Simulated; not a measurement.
An input:

```yaml
crystal:
  lattice:
    - [-1.414959759, 1.414959759, 1.414959759]
    - [1.414959759, -1.414959759, 1.414959759]
    - [1.414959759, 1.414959759, -1.414959759]
  atoms:
    - { symbol: Cr, position: [0.0, 0.0, 0.0] }
hamiltonian:
  xc: r2scan
  pseudopotentials:
    kind: paw
    paw:
      Cr: "pseudopotentials/Cr.paw"
basis:
  ecutwfc: 500
  fft_grid_basis: typed
kpoints:
  mp_grid: { grid: [15, 15, 15], shift: [0, 0, 0] }
magnetization:
  spin_polarized: false
scf:
  occupations: { method: methfessel_paxton, width: 0.3 }
  lower_state_search: "off"
output:
  stress: true
```

Output

```
Engine: dft, aarch64-unknown-linux-gnu
Pseudopotentials: kind: paw
Pseudopotential: Cr, paw, valence charge 14, recommended cutoff 500 eV (meta_gga) 
Functional definition: r2SCAN
  parameter k0 = 0.174
  parameter k1 = 0.065
  parameter a1 = 4.9479
  exchange = r2scan_x(k0 = k0, k1 = k1, a1 = a1)
  correlation = r2scan_c
Crystal: 1 atoms, lattice volume = 11.332 Å³
Basis set: ecut = 500 eV, 321 PW (Γ), exchange–correlation on 72×72×72 points (64 copies of the dense FFT grid, shifted against one another)
Bands: 11, of which v1, the nominal top of the filled ones, is band 7 counted from 1 (6 counted from 0)
Symmetry: 48 space group operations
Space group: Im-3m (ITA 229), of the structure as read, at distance tolerance 2.2e-5 Å
k-points: 120 of 3375
Non-local potential: Cr, projectors of the file, l = 0: 3, l = 1: 2, l = 2: 3, l = 3: 1
PAW form: soft (Blöchl's): semilocal exchange-correlation on the pseudo side does not see the compensation charge
PAW frozen core: Cr, regenerated for the run's functional (the file was generated under x = pbe(κ = 0.804, μ = 0.2195149727645171), c = pbe(β = 0.06672455060314922))
PAW one-centre angular grid: Cr, 590 points (default); XC on 160 Gauss nodes
Initial density: superposition of atomic densities (neutral atoms: chi_scale 0, normalization atom), corrected by the library's trained network
Initial wavefunctions: pseudopotential atomic-orbital guess
Functional: x = r2scan, c = r2scan; τ floored in thin density (d = 2e-4 eV/Å³)
SCF iter   1: F=—  HF=-3382.451821 eV  |F-HF|=—  |Δ(HF+E_count)|=         —  Δρ=1.72e-2  dr2=2.39e-2  dr2_τ=1.18e-2  ethr=1.77e-3  ⟨swp⟩=3.9  Hψ=5966  notcnv=0
SCF iter   2: F=—  HF=-3382.449683 eV  |F-HF|=—  |Δ(HF+E_count)|=   2.14e-3  S|Δr|=    0.00e0  Δρ=1.16e-2  dr2=9.52e-3  dr2_τ=5.67e-4  ethr=1.70e-4  ⟨swp⟩=2.9  Hψ=3544  notcnv=0
SCF iter   3: F=—  HF=-3382.447344 eV  |F-HF|=—  |Δ(HF+E_count)|=   2.34e-3  S|Δr|=    0.00e0  Δρ=2.88e-3  dr2=1.58e-4  dr2_τ=1.53e-4  ethr=6.80e-5  ⟨swp⟩=2.6  Hψ=1959  notcnv=0
SCF iter   4: F=—  HF=-3382.447737 eV  |F-HF|=—  |Δ(HF+E_count)|=   3.93e-4  S|Δr|=    0.00e0  Δρ=1.35e-4  dr2=6.55e-7  dr2_τ=1.04e-6  ethr=1.13e-6  ⟨swp⟩=2.2  Hψ=2113  notcnv=0
SCF iter   5: F=—  HF=-3382.447731 eV  |F-HF|=—  |Δ(HF+E_count)|=   6.26e-6  S|Δr|=    0.00e0  Δρ=5.83e-5  dr2=1.99e-7  dr2_τ=1.42e-8  ethr=7.14e-10  ⟨swp⟩=4.2  Hψ=4438  notcnv=0
SCF iter   6: F=-3382.447731 eV  HF=-3382.447731 eV  |F-HF|=3.47e-10  |Δ(HF+E_count)|=   2.56e-8  S|Δr|=    0.00e0  Δρ=9.89e-6  dr2=4.26e-9  dr2_τ=3.33e-10  ethr=7.14e-10  ⟨swp⟩=4.0  Hψ=3808  notcnv=0
SCF 1 converged in 6 iterations: F = -3382.447731 eV  dr2 = 4.26e-9
SCF converged after 6 iterations
Stability not checked: this state was not tested for a lower state beside it, because cold or Methfessel-Paxton smearing, or corrected tetrahedra, fill the levels in a way that the test cannot read (fill_not_monotonic; see scf.lower_state_search)
Free energy (F): -3382.447731 eV
Harris-Foulkes:  -3382.447731 eV  (|F-HF|=3.47e-10)
Internal energy: -3382.444036 eV  (E = F + TS)
E sigma→0 (E₀):  -3382.446807 eV
Entropy (-TS):   -0.003695 eV (-3.695 meV/atom)
Fermi energy:    19.765623 eV
--- Per-component energies (eV) ---
  E_band       = -156.376682
  E_kinetic    = 344.013755
  E_local      = -1155.308457  (includes V_loc(G=0)·N_el)
  E_nonlocal   = 78.472951
  E_hartree    = 505.708682
  E_xc         = -138.284854
  E_vxc        = -201.226071  (∫ρ·V_xc dr)
  E_paw        = -1202.036967  (= ΣΔE_a)
  E_vpaw       = -246.432647  (= ΣTr[D̂ρ^β])
  E_aug_tail   = 0.000233  (compensation charges beyond the density's cutoff)
  E_vtau       = 12.683780  (kinetic-family band-sum trace: ∫τ·v_τ [+ j·A + Jᵃ·Aᵃ] dr)
  E_ewald      = -1814.737053
  E_core_change = -0.272327  (= ΣΔE_core)
  E_smearing   = -0.003695  (= −TS)
  E_closure    = 0.000000  (closes the sum)
  Σ components = -3382.447731   (vs F -3382.447731, Δ=0.00e0)
--- Stress (GPa, compression-positive) ---
       -0.107818      -0.000000       0.000000
        0.000000      -0.107818       0.000000
       -0.000000      -0.000000      -0.107818
  P = ⅓ Tr σ = -0.1078 GPa (-1.078 kbar)
```

Launched by

```sh
dft run input.yaml --threads 2 --pin off --max-ram 5120MiB --backend cpu --events-out ev --progress --plain --runs-dir out
```

On 2 threads of Arm Neoverse V1 (shared host) this took about 1.4 s of wall time and 2.5 s of CPU time, with 0.3 GiB at the peak.
